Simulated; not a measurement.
Theory: DFT PBE, scalar-relativistic, plane waves, PAW. The screen uses 420 eV, coarse Γ-centred meshes (up to 0.6 Å⁻¹ on the start cell), Gaussian smearing of 0.2 eV, tolerances of 0.08 eV/Å and 0.8 GPa and 16 steps at most, with the symmetry of each start kept. No spin polarisation. Energies are free energies per atom, good to about 0.1 eV/atom between metallic cells, end volumes are rough, and groups of ends are read at 0.1 Å.

Two unrelaxed guesses for HfZr₄C₃:

Cell 1.

```yaml
crystal:
  lattice:
    - [-3.31588, 3.31588, 3.31588]
    - [3.31588, -3.31588, 3.31588]
    - [3.31588, 3.31588, -3.31588]
  atoms:
    - { symbol: Zr, position: [0.60220, 0.60220, 0.60220] }
    - { symbol: Zr, position: [0.00000, 0.00000, 0.39780] }
    - { symbol: Zr, position: [0.00000, 0.39780, 0.00000] }
    - { symbol: Zr, position: [0.39780, 0.00000, 0.00000] }
    - { symbol: Hf, position: [0.00000, 0.00000, 0.00000] }
    - { symbol: C, position: [0.00000, 0.50000, 0.50000] }
    - { symbol: C, position: [0.50000, 0.00000, 0.50000] }
    - { symbol: C, position: [0.50000, 0.50000, 0.00000] }
```

Cell 2.

```yaml
crystal:
  lattice:
    - [-3.33394, 3.33394, 3.33394]
    - [3.33394, -3.33394, 3.33394]
    - [3.33394, 3.33394, -3.33394]
  atoms:
    - { symbol: Zr, position: [0.50000, 0.50000, 0.50000] }
    - { symbol: Zr, position: [0.00000, 0.00000, 0.50000] }
    - { symbol: Zr, position: [0.00000, 0.50000, 0.00000] }
    - { symbol: Zr, position: [0.50000, 0.00000, 0.00000] }
    - { symbol: Hf, position: [0.00000, 0.00000, 0.00000] }
    - { symbol: C, position: [0.00000, 0.50000, 0.50000] }
    - { symbol: C, position: [0.50000, 0.00000, 0.50000] }
    - { symbol: C, position: [0.50000, 0.50000, 0.00000] }
```

Problem. Compare their energies before and after the relaxation.

Solution. As given, cell 2 is lower by 0.78 eV/atom. Relaxed, both fall into the same structure. Cell 1 goes from I-43m at 18.2 Å³/atom to Im-3m at 14.8 Å³/atom and gains 1.06 eV/atom. Cell 2 goes from Im-3m at 18.5 Å³/atom to Im-3m at 14.9 Å³/atom and gains 0.29 eV/atom. The closest pair in cell 1 goes from Hf–Zr at 2.28 Å to Hf–Zr at 2.68 Å. The closest pair in cell 2 goes from Hf–Zr and Zr–C at 2.89 Å to Hf–Zr and Zr–C at 2.68 Å. At the end, in cell 1: around Zr lie 2 Hf at 2.68 Å, 6 C at 2.68 Å and 6 Zr at 3.09 Å; around Hf lie 8 Zr at 2.68 Å and 6 C at 3.09 Å; C is surrounded by 8 Zr at 2.68 Å, 2 Hf at 3.09 Å and 4 C at 3.09 Å. The lowest end among all the guesses of this search lies 1.40 eV/atom under the better of the two.

Spin–orbit coupling, which can matter for Hf, is left out.

Cost: of two of the runs behind this (PBE cell relaxation; inputs of 8 atoms), the shorter took 20 s of wall time and the longer 29 s, on one thread of Arm Neoverse V2. Launch command: `dft run input.yaml --threads 1 --pin off --max-ram 2560MiB --backend cpu --events-out ev --progress --plain --runs-dir out`. The hosts were shared, and the program was a development build.
